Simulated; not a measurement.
All numbers below come from DFT PBE, scalar-relativistic, plane waves, PAW, and for the lanthanide a 4f-in-core norm-conserving potential. All cells share a 770 eV cutoff and Γ-centred k meshes spaced at most about 0.3 Å⁻¹ (about 0.25 or finer for metals, 2π included). No spin polarisation in the final relaxations.

All energies are static (0 K, no zero-point motion). All come from trial cells, and lower structures may exist.

Question: Order these relaxed structures of Er5C by energy, lowest first, with the energy over the lowest of them.
1.

```cif
data_structure
_symmetry_space_group_name_H-M 'F-43m'
_symmetry_Int_Tables_number 216
_cell_length_a 8.8287
_cell_length_b 8.8287
_cell_length_c 8.8287
_cell_angle_alpha 90.000
_cell_angle_beta 90.000
_cell_angle_gamma 90.000
_cell_volume 688.16
loop_
_atom_site_label
_atom_site_type_symbol
_atom_site_symmetry_multiplicity
_atom_site_Wyckoff_symbol
_atom_site_fract_x
_atom_site_fract_y
_atom_site_fract_z
_atom_site_occupancy
Er1 Er 16 e 0.62458 0.12458 0.12458 1
Er2 Er 4 c 0.25000 0.25000 0.25000 1
C1 C 4 a 0.00000 0.00000 0.00000 1
```

2.

```cif
data_structure
_symmetry_space_group_name_H-M 'P-62m'
_symmetry_Int_Tables_number 189
_cell_length_a 7.4950
_cell_length_b 7.4950
_cell_length_c 3.4786
_cell_angle_alpha 90.000
_cell_angle_beta 90.000
_cell_angle_gamma 120.000
_cell_volume 169.23
loop_
_atom_site_label
_atom_site_type_symbol
_atom_site_symmetry_multiplicity
_atom_site_Wyckoff_symbol
_atom_site_fract_x
_atom_site_fract_y
_atom_site_fract_z
_atom_site_occupancy
Er1 Er 3 g 0.23933 0.00000 0.50000 1
Er2 Er 2 c 0.33333 0.66667 0.00000 1
C1 C 1 a 0.00000 0.00000 0.00000 1
```

3.

```cif
data_structure
_symmetry_space_group_name_H-M 'P6/mmm'
_symmetry_Int_Tables_number 191
_cell_length_a 5.3236
_cell_length_b 5.3236
_cell_length_c 6.0503
_cell_angle_alpha 90.000
_cell_angle_beta 90.000
_cell_angle_gamma 120.000
_cell_volume 148.50
loop_
_atom_site_label
_atom_site_type_symbol
_atom_site_symmetry_multiplicity
_atom_site_Wyckoff_symbol
_atom_site_fract_x
_atom_site_fract_y
_atom_site_fract_z
_atom_site_occupancy
Er1 Er 4 h 0.66667 0.33333 0.74041 1
Er2 Er 1 a 0.00000 0.00000 0.00000 1
C1 C 1 b 0.00000 0.00000 0.50000 1
```

Answer: 2 (0 meV/atom), 3 (581 meV/atom), 1 (920 meV/atom). Forms: 2 P-62m; 3 P6/mmm; 1 F-43m. Counting Er atoms around C (those within 1.25 times the shortest such distance or 1.15 times the sum of covalent radii, 1.27 where that leaves under three; a plus sign parts nearer from farther groups; the shortest distance is added where it exceeds 1.18 times the sum of covalent radii): cell 2 has C 6; cell 3 has C 2+12; cell 1 has C 16 from 3.7 Å. Even the lowest lies +0.39 eV/atom against the elements.

Cells relaxed within their symmetry can be saddle points. Some candidate types were left out of the draw beforehand, so a known form may be missing.

The lanthanide is trivalent by construction, without f bands, f moments or other valences. The reference runs of the other elements, and any phases without the lanthanide, used 420 eV, which shifts energies against them by under 10 meV/atom. The lanthanide's reference is the lowest of its hcp, dhcp and fcc cells.

Time and hardware: 3 of the runs behind this (PBE cell relaxation; inputs of 6 atoms) took 3 to 6.5 min of wall time each, on one thread of Arm Neoverse V1. Launch command: `dft run input.yaml --threads 1 --pin off --max-ram 2560MiB --backend cpu --events-out ev --progress --plain --runs-dir out`. The hosts were shared, and the program was a development build.
